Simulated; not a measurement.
**F interstitial in LuPd3**

All numbers are calculated (PBEsol, no spin polarisation, no spin-orbit coupling; PAW set soft_2, 420 eV, k-mesh 3×3×3), not measured.

The relaxed host crystal (no gap at this level of theory):

```
CELL_PARAMETERS angstrom
4.01756 0.00000 0.00000
0.00000 4.01756 0.00000
0.00000 0.00000 4.01756
ATOMIC_POSITIONS crystal
Lu 0.00000 0.00000 0.00000
Pd 0.00000 0.50000 0.50000
Pd 0.50000 0.50000 0.00000
Pd 0.50000 0.00000 0.50000
```

Supercell of 32 atoms, rows of the matrix [[0,2,0],[0,0,2],[2,0,0]] times the cell vectors; F interstitial at (0.000, 0.000, 0.500) in fractions of the cell above. Atoms are relaxed at the host's cell, from a start shaken by 0.05 Å near the defect.

Distances from the added F (Å), by shell of the perfect crystal:

```
shell  perfect crystal  relaxed, charge 0
 2 Lu             2.01               2.14
 4 Pd             2.01               2.25
 8 Pd             3.48               3.49
```

```csv
charge,gap of the cell on the mesh (eV)
0,0.00
```

Formation energy of the neutral defect: -0.23 eV, taking atoms from and to the elements' standard states (no corrections for gases), so it belongs to those chemical potentials alone.

A negative value doesn't mean that the atoms enter by themselves: with the elements as reservoirs, compounds of them would form first.

Caveats: small supercell, so energies and levels can be off by tenths of an eV; one random start near the defect, so other minima are possible.

Wall times, where recorded: PBEsol cell relaxation (4 atoms), 5.7 s; PBEsol single point (32 atoms), 13 s; PBEsol relaxation (33 atoms), 7.8 min. They ran on 8 threads of Intel Xeon Platinum 8488C (Sapphire Rapids). Launch command: `dft run input.yaml --threads 8 --pin off --max-ram 14336MiB --backend cpu --events-out ev --progress --plain --runs-dir out`. This isn't a like-for-like benchmark. The machines were shared with other jobs. The program was a development build.
